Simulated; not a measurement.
All numbers below come from an electronic-structure code, DFT PBE, scalar-relativistic, plane waves, PAW. Settings: cutoff 420 eV, Γ-centred meshes spaced at most about 0.3 Å⁻¹, and about 0.25 Å⁻¹ or finer for metals (2π included), Gaussian smearing. No spin polarisation.

These are static total energies at zero pressure.

Question: Order these relaxed structures of AlInAsP3 by energy, lowest first, with the energy over the lowest of them.
A. Space group P4mm (No. 99), tetragonal, a = 3.426 Å, c = 10.180 Å. Al has 1 P at 2.42 Å and 4 In at 3.00 Å; around In lie 4 Al at 3.00 Å, 1 P at 3.37 Å, 4 In at 3.43 Å and 4 As at 3.54 Å; around P on its first site lie 1 Al at 2.42 Å and 4 P at 2.45 Å; As has 4 P at 2.55 Å, 1 P at 3.40 Å, 4 As at 3.43 Å and 4 In at 3.54 Å; 2 more sites not described.
B. Space group P4/mmm (No. 123), tetragonal, a = 3.828 Å, c = 9.617 Å. Around Al lie 4 In at 2.71 Å; around In lie 2 P at 2.64 Å and 4 Al at 2.71 Å; around P on a site of symmetry 4mm lie 1 P at 2.17 Å and 1 In at 2.64 Å; As has 4 P at 2.71 Å; 1 more site not described.

Answer: A (0 meV/atom), B (630 meV/atom). Counting P atoms around Al, As and In (those within 1.25 times the shortest such distance or 1.15 times the sum of covalent radii, 1.27 where that leaves under three; the shortest distance is added where it exceeds 1.18 times the sum of covalent radii): A has Al 1, In 1 from 3.4 Å, As 4; B has Al 8 from 3.8 Å, In 2, As 4 from 2.7 Å. A holds P–P nets (shortest 2.26 Å); B holds P–P units of three or more atoms (shortest 2.17 Å). Both come from invented guesses. Even the lowest of the cells shown lies +0.19 eV/atom against the elements.

Cells relaxed within their symmetry can be saddle points. Some candidate types were left out of the draw beforehand, so a known form may be missing.
